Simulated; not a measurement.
Geometry optimisation: input, command and trajectory.

```yaml
crystal:
  lattice:
    - [3.0987361294, 1.7890561384, 5.6401650946]
    - [-3.0987361294, 1.7890561384, 5.6401650946]
    - [0.0, -3.578112277, 5.6401650946]
  atoms:
    - { symbol: Zr, position: [0.85218, 0.85218, 0.85218] }
    - { symbol: Zr, position: [0.64782, 0.64782, 0.64782] }
    - { symbol: Zr, position: [0.14782, 0.14782, 0.14782] }
    - { symbol: Zr, position: [0.35218, 0.35218, 0.35218] }
    - { symbol: Al, position: [0.05625, 0.44375, 0.75] }
    - { symbol: Al, position: [0.75, 0.05625, 0.44375] }
    - { symbol: Al, position: [0.44375, 0.75, 0.05625] }
    - { symbol: Al, position: [0.94375, 0.55625, 0.25] }
    - { symbol: Al, position: [0.25, 0.94375, 0.55625] }
    - { symbol: Al, position: [0.55625, 0.25, 0.94375] }
basis:
  ecutwfc: 420
kpoints:
  mp_grid: { grid: [3, 3, 3] }
hamiltonian:
  xc: pbe
scf:
  occupations: { method: gaussian, width: 0.1 }
  lower_state_search: "off"
output:
  forces: true
  stress: true
  eigenvalues: true
relax:
  adjacent_minimum: "off"
  f_tol: 0.04
  max_steps: 70
  cell: { stress_tol: 0.4 }
```

```bash
dft run input.yaml --threads 1 --pin off --max-ram 2560MiB --backend cpu --events-out ev --progress --plain --runs-dir out
```

Method: DFT PBE, scalar-relativistic, plane waves, PAW.

Of 31 frames 10 are shown, positions in Å and forces in eV/Å; the SCF threshold varies from step to step. Steps run on the plane waves of an earlier cell, with a Pulay correction in the pressure. The basis is chosen afresh for the last frame, the zero of the energies, and at times for earlier ones too; energy and pressure step there, also at an unchanged geometry. Here that happened at steps 10 (-14 meV/atom, 0.5 GPa), 28 (-34 meV/atom, 1.2 GPa); the frames before carry an error of that size.

```xyz
10
Lattice="3.0987 1.7891 5.6402 -3.0987 1.7891 5.6402 0.0000 -3.5781 5.6402" Properties=species:S:1:pos:R:3:forces:R:3 pbc="T T T" step=1 free_energy_over_end_meV_per_atom=1139.29 pressure_GPa=31.69
Zr    0.0000    0.0000   14.4193    0.0000    0.0000   -1.5425
Zr    0.0000    0.0000   10.9614    0.0000    0.0000    1.5425
Zr    0.0000    0.0000    2.5012    0.0000    0.0000    1.5425
Zr    0.0000    0.0000    5.9591    0.0000    0.0000   -1.5425
Al   -1.2008   -1.7891    7.0502   -1.7626    0.0000    0.0000
Al    2.1497   -0.1454    7.0502    0.8813   -1.5264    0.0000
Al   -0.9490    1.9344    7.0502    0.8813    1.5264    0.0000
Al    1.2008    1.7891    9.8703    1.7626    0.0000    0.0000
Al   -2.1497    0.1454    9.8703   -0.8813    1.5264    0.0000
Al    0.9490   -1.9344    9.8703   -0.8813   -1.5264    0.0000
10
Lattice="3.4129 1.9704 6.3154 -3.4129 1.9704 6.3154 0.0000 -3.9408 6.3154" Properties=species:S:1:pos:R:3:forces:R:3 pbc="T T T" step=4 free_energy_over_end_meV_per_atom=420.96 pressure_GPa=-0.17
Zr    0.0000    0.0000   16.4329    0.0000    0.0000    0.1594
Zr    0.0000    0.0000   11.9865    0.0000    0.0000   -0.1594
Zr    0.0000    0.0000    2.5134    0.0000    0.0000   -0.1594
Zr    0.0000    0.0000    6.9598    0.0000    0.0000    0.1594
Al   -1.7559   -1.9704    7.8943   -0.1042    0.0000    0.0000
Al    2.5844   -0.5354    7.8943    0.0521   -0.0903    0.0000
Al   -0.8285    2.5058    7.8943    0.0521    0.0903    0.0000
Al    1.7559    1.9704   11.0520    0.1042    0.0000    0.0000
Al   -2.5844    0.5354   11.0520   -0.0521    0.0903    0.0000
Al    0.8285   -2.5058   11.0520   -0.0521   -0.0903    0.0000
10
Lattice="3.2694 1.8876 7.0045 -3.2694 1.8876 7.0045 0.0000 -3.7752 7.0045" Properties=species:S:1:pos:R:3:forces:R:3 pbc="T T T" step=8 free_energy_over_end_meV_per_atom=320.99 pressure_GPa=-0.28
Zr    0.0000    0.0000   18.2679    0.0000    0.0000    0.0895
Zr    0.0000    0.0000   13.2521    0.0000    0.0000   -0.0895
Zr    0.0000    0.0000    2.7455    0.0000    0.0000   -0.0895
Zr    0.0000    0.0000    7.7612    0.0000    0.0000    0.0895
Al   -1.8029   -1.8876    8.7556    0.0154    0.0000    0.0000
Al    2.5361   -0.6175    8.7556   -0.0077    0.0133    0.0000
Al   -0.7333    2.5051    8.7556   -0.0077   -0.0133    0.0000
Al    1.8029    1.8876   12.2578   -0.0154    0.0000    0.0000
Al   -2.5361    0.6175   12.2578    0.0077   -0.0133    0.0000
Al    0.7333   -2.5051   12.2578    0.0077    0.0133    0.0000
10
Lattice="3.2421 1.8718 7.1487 -3.2421 1.8718 7.1487 0.0000 -3.7437 7.1487" Properties=species:S:1:pos:R:3:forces:R:3 pbc="T T T" step=11 free_energy_over_end_meV_per_atom=303.78 pressure_GPa=0.22
Zr    0.0000    0.0000   18.6139    0.0000    0.0000   -0.1651
Zr    0.0000    0.0000   13.5555    0.0000    0.0000    0.1651
Zr    0.0000    0.0000    2.8324    0.0000    0.0000    0.1651
Zr    0.0000    0.0000    7.8907    0.0000    0.0000   -0.1651
Al   -1.7773   -1.8718    8.9359   -0.0152    0.0000    0.0000
Al    2.5097   -0.6033    8.9359    0.0076   -0.0131    0.0000
Al   -0.7324    2.4751    8.9359    0.0076    0.0131    0.0000
Al    1.7773    1.8718   12.5103    0.0152    0.0000    0.0000
Al   -2.5097    0.6033   12.5103   -0.0076    0.0131    0.0000
Al    0.7324   -2.4751   12.5103   -0.0076   -0.0131    0.0000
10
Lattice="3.1166 1.7994 7.7869 -3.1166 1.7994 7.7869 0.0000 -3.5987 7.7869" Properties=species:S:1:pos:R:3:forces:R:3 pbc="T T T" step=14 free_energy_over_end_meV_per_atom=257.63 pressure_GPa=0.12
Zr    0.0000    0.0000   19.9939    0.0000    0.0000   -0.0953
Zr    0.0000    0.0000   15.0472    0.0000    0.0000    0.0953
Zr    0.0000    0.0000    3.3668    0.0000    0.0000    0.0953
Zr    0.0000    0.0000    8.3136    0.0000    0.0000   -0.0953
Al   -1.6310   -1.7994    9.7336    0.2253    0.0000    0.0000
Al    2.3738   -0.5128    9.7336   -0.1126    0.1951    0.0000
Al   -0.7428    2.3121    9.7336   -0.1126   -0.1951    0.0000
Al    1.6310    1.7994   13.6271   -0.2253    0.0000    0.0000
Al   -2.3738    0.5128   13.6271    0.1126   -0.1951    0.0000
Al    0.7428   -2.3121   13.6271    0.1126    0.1951    0.0000
10
Lattice="2.8132 1.6242 8.8902 -2.8132 1.6242 8.8902 0.0000 -3.2484 8.8902" Properties=species:S:1:pos:R:3:forces:R:3 pbc="T T T" step=18 free_energy_over_end_meV_per_atom=174.73 pressure_GPa=0.33
Zr    0.0000    0.0000   22.4179    0.0000    0.0000    0.1697
Zr    0.0000    0.0000   17.5881    0.0000    0.0000   -0.1697
Zr    0.0000    0.0000    4.2528    0.0000    0.0000   -0.1697
Zr    0.0000    0.0000    9.0826    0.0000    0.0000    0.1697
Al   -1.2428   -1.6242   11.1128    0.3088    0.0000    0.0000
Al    2.0280   -0.2642   11.1128   -0.1544    0.2674    0.0000
Al   -0.7852    1.8884   11.1128   -0.1544   -0.2674    0.0000
Al    1.2428    1.6242   15.5579   -0.3088    0.0000    0.0000
Al   -2.0280    0.2642   15.5579    0.1544   -0.2674    0.0000
Al    0.7852   -1.8884   15.5579    0.1544    0.2674    0.0000
10
Lattice="2.4774 1.4303 9.6878 -2.4774 1.4303 9.6878 0.0000 -2.8607 9.6878" Properties=species:S:1:pos:R:3:forces:R:3 pbc="T T T" step=21 free_energy_over_end_meV_per_atom=68.72 pressure_GPa=2.64
Zr    0.0000    0.0000   24.3465    0.0000    0.0000   -1.0054
Zr    0.0000    0.0000   19.2486    0.0000    0.0000    1.0054
Zr    0.0000    0.0000    4.7169    0.0000    0.0000    1.0054
Zr    0.0000    0.0000    9.8148    0.0000    0.0000   -1.0054
Al   -0.7455   -1.4303   12.1097   -0.5727    0.0000    0.0000
Al    1.6115    0.0695   12.1097    0.2863   -0.4960    0.0000
Al   -0.8660    1.3608   12.1097    0.2863    0.4960    0.0000
Al    0.7455    1.4303   16.9536    0.5727    0.0000    0.0000
Al   -1.6115   -0.0695   16.9536   -0.2863    0.4960    0.0000
Al    0.8660   -1.3608   16.9536   -0.2863   -0.4960    0.0000
10
Lattice="2.5236 1.4570 9.5559 -2.5236 1.4570 9.5559 0.0000 -2.9140 9.5559" Properties=species:S:1:pos:R:3:forces:R:3 pbc="T T T" step=24 free_energy_over_end_meV_per_atom=44.33 pressure_GPa=1.25
Zr    0.0000    0.0000   23.9127    0.0000    0.0000    0.1737
Zr    0.0000    0.0000   19.0886    0.0000    0.0000   -0.1737
Zr    0.0000    0.0000    4.7548    0.0000    0.0000   -0.1737
Zr    0.0000    0.0000    9.5789    0.0000    0.0000    0.1737
Al   -0.8100   -1.4570   11.9448    0.0500    0.0000    0.0000
Al    1.6668    0.0270   11.9448   -0.0250    0.0433    0.0000
Al   -0.8568    1.4300   11.9448   -0.0250   -0.0433    0.0000
Al    0.8100    1.4570   16.7227   -0.0500    0.0000    0.0000
Al   -1.6668   -0.0270   16.7227    0.0250   -0.0433    0.0000
Al    0.8568   -1.4300   16.7227    0.0250    0.0433    0.0000
10
Lattice="2.5075 1.4477 9.7418 -2.5075 1.4477 9.7418 0.0000 -2.8954 9.7418" Properties=species:S:1:pos:R:3:forces:R:3 pbc="T T T" step=28 free_energy_over_end_meV_per_atom=5.25 pressure_GPa=1.23
Zr    0.0000    0.0000   24.4257    0.0000    0.0000   -0.0113
Zr    0.0000    0.0000   19.4126    0.0000    0.0000    0.0113
Zr    0.0000    0.0000    4.7999    0.0000    0.0000    0.0113
Zr    0.0000    0.0000    9.8129    0.0000    0.0000   -0.0113
Al   -0.8385   -1.4477   12.1773    0.0011    0.0000    0.0000
Al    1.6730   -0.0023   12.1773   -0.0005    0.0009    0.0000
Al   -0.8345    1.4500   12.1773   -0.0005   -0.0009    0.0000
Al    0.8385    1.4477   17.0482   -0.0011    0.0000    0.0000
Al   -1.6730    0.0023   17.0482    0.0005   -0.0009    0.0000
Al    0.8345   -1.4500   17.0482    0.0005    0.0009    0.0000
10
Lattice="2.4932 1.4394 9.9610 -2.4932 1.4394 9.9610 0.0000 -2.8789 9.9610" Properties=species:S:1:pos:R:3:forces:R:3 pbc="T T T" step=31 free_energy_over_end_meV_per_atom=0.00 pressure_GPa=-0.13
Zr    0.0000    0.0000   24.9823    0.0000    0.0000    0.0082
Zr    0.0000    0.0000   19.8423    0.0000    0.0000   -0.0082
Zr    0.0000    0.0000    4.9008    0.0000    0.0000   -0.0082
Zr    0.0000    0.0000   10.0408    0.0000    0.0000    0.0082
Al   -0.8459   -1.4394   12.4513    0.0027    0.0000    0.0000
Al    1.6695   -0.0129   12.4513   -0.0014    0.0024    0.0000
Al   -0.8236    1.4523   12.4513   -0.0014   -0.0024    0.0000
Al    0.8459    1.4394   17.4318   -0.0027    0.0000    0.0000
Al   -1.6695    0.0129   17.4318    0.0014   -0.0024    0.0000
Al    0.8236   -1.4523   17.4318    0.0014    0.0024    0.0000
```

The start puts this composition into another compound's structure type, which needn't suit it. At the end the space group is R-3c (tolerance 0.05 Å).

The run took 81 s on 1 thread of Intel(R) Xeon(R) 6975P-C (Granite Rapids), on a shared host, peak memory 0.72 GiB.

The k mesh is coarse.